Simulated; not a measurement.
# All-electron card of PRu

```xyz
2
Lattice="0.0000 2.6053 2.6053 2.6053 0.0000 2.6053 2.6053 2.6053 0.0000" Properties=species:S:1:pos:R:3 pbc="T T T"
Ru    0.0000    0.0000    0.0000
P     1.3026    1.3026    1.3026
```

Atoms are numbered in the order listed.

Conventional cell: a = 5.211 Å, b = 5.211 Å, c = 5.211 Å, α = 90.00°, β = 90.00°, γ = 90.00°. Ru (atom 1) has 4 P at 2.26 Å as nearest neighbours. P (atom 2) is surrounded by 4 Ru at 2.26 Å.

The structure comes from a relaxation in the same program, started in the zincblende type, and has space group F-43m. Whether it is a known phase or the ground state wasn't checked.

Spin polarisation is left out, and whether a magnetic state lies lower isn't shown here.

Methods: DFT, PBE, all-electron LAPW, scalar-relativistic; DFT, PBE, PAW with the program's default frozen-core files, scalar-relativistic.

For LAPW: a Γ-centred 13×13×13 k mesh, Fermi–Dirac smearing of 0.05 eV, basis error target 0.5 meV/atom, no spin polarisation. PAW takes a cutoff of 420 eV at this cell. The runs share mesh, smearing and spin set-up. Values come from LAPW unless marked.

| Item | Value |
| --- | --- |
| Band gap | none: with an odd electron count and no spin polarisation the bands can't all be full, a metal in this set-up (spin order or a larger cell could open a gap) |
| Pressure at this cell | 0.03 GPa |
| Volume per atom | 17.68 Å³ |

(1) Give the computed value. Löwdin charges (with 0.18 e of the cell spilling out of the atomic basis, so their sizes and signs hang on that basis).

(2) Predict this quantity. Bader charges (from the PAW run).

(3) Predict this quantity. Density of states at the Fermi level (0.2 eV bin).

Answers

(1) Ru1 0.02, P2 0.16 e.

(2) Ru1 +0.05, P2 -0.05 e.

(3) 0.94 states/eV per cell.

Cost: of two timed runs behind this (inputs of 2 atoms), the shorter needed 20 s of wall time and the longer 42 s, on one thread (processor not recorded). The program was a development build.
